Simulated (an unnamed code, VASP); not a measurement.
CuO in VASP and in the unnamed code

INCAR

```
SYSTEM = CuO
  PREC = Accurate
  ENCUT = 520
  EDIFF = 1E-6
  ISMEAR = -1
  SIGMA = 0.05
  LREAL = .False.
  LASPH = .True.
  NELM = 100
  ALGO = Normal
  ISIF = 2
  LWAVE = .False.
  LCHARG = .True.
  GGA = PE
  LELF = .True.
  LVHAR = .True.
  NBANDS = 25
```

File KPOINTS:

```
Automatic mesh
0
Gamma
  8 8 6
  0 0 0
```

File POSCAR:

```
CuO
1.0
    3.1325781376      0.0000000000      0.0000000000
    0.0000000000      3.1325781376      0.0000000000
    0.0000000000      0.0000000000      4.5866926551
Cu O
2 2
Direct
    0.0000000000      0.0000000000      0.0000000000
    0.5000000000      0.5000000000      0.0000000000
    0.5000000000      0.0000000000      0.2670000000
    0.0000000000      0.5000000000      0.7330000000
```

Contents of input.yaml:

```yaml
crystal:
  lattice:
    - [3.1325781376, 0.0, 0.0]
    - [0.0, 3.1325781376, 0.0]
    - [0.0, 0.0, 4.5866926551]
  atoms:
    - { symbol: Cu, position: [0.0, 0.0, 0.0] }
    - { symbol: Cu, position: [0.5, 0.5, 0.0] }
    - { symbol: O, position: [0.5, 0.0, 0.267] }
    - { symbol: O, position: [0.0, 0.5, 0.733] }
hamiltonian:
  xc: pbe
  pseudopotentials: { kind: paw }
kpoints:
  mp_grid: { grid: [8, 8, 6] }
scf:
  occupations: { method: fermi_dirac, width: 0.05 }
output:
  forces: true
  stress: true
  eigenvalues: true
```

The cell was built by a generator and needn't be a form met in nature.

Alike in both runs: task single point; functional PBE; k mesh 8 × 8 × 6; occupations fermi-dirac, width 0.05 eV; no spin polarisation.

|  | VASP | unnamed code |
| --- | --- | --- |
| version | VASP 6.6.1 | unnamed code |
| potentials or method | VASP PAW PBE potentials, release 64 (Cu, O) | unnamed-code PAW |
| plane-wave cutoff (eV) | 520 | 420 |
| valence electrons in the cell | 34 | 50 |

VASP gave:

- gap on the k mesh at the Fermi level (eV): none
- pressure (GPa): 25.7
- largest component of the traceless stress (GPa): 28.85
- rms of the force components (eV/Å): 0.117

Problem. Estimate the unnamed code's values.

Solution. gap on the k mesh at the Fermi level (eV): none; pressure (GPa): 24.9; largest component of the traceless stress (GPa): 28.64; rms of the force components (eV/Å): 0.157.

Atom by atom the forces differ by 0.040 eV/Å (rms over components). A gap of «none» marks a metal or a gap that the smearing closes. The functional is the same, so the differences come from potentials, cutoffs and numerics. The two sets of potentials don't hold the same shells in valence.

Caveats: the run has no spin polarisation; semilocal functionals often make such compounds metallic where correlation or magnetic order opens a gap, which also shifts bond lengths; so large a pressure means that the cell lies far from this level's equilibrium, or that cutoff or potentials fall short (VASP); the pressure holds a Pulay correction of +0.7 GPa for the finite cutoff (unnamed code).

Cost of the runs:

- unnamed code: 4.8 s of wall time on 2 threads of an AMD EPYC (Zen 3), started by `dft run input.yaml --threads 2 --pin off --max-ram 5632MiB --backend cpu --events-out ev --progress --plain --runs-dir out`.

Each run was timed once on a host shared with other jobs, which can slow it. A time includes anything else that the run computed. The unnamed code was a development build. These times show the scale of the cost.
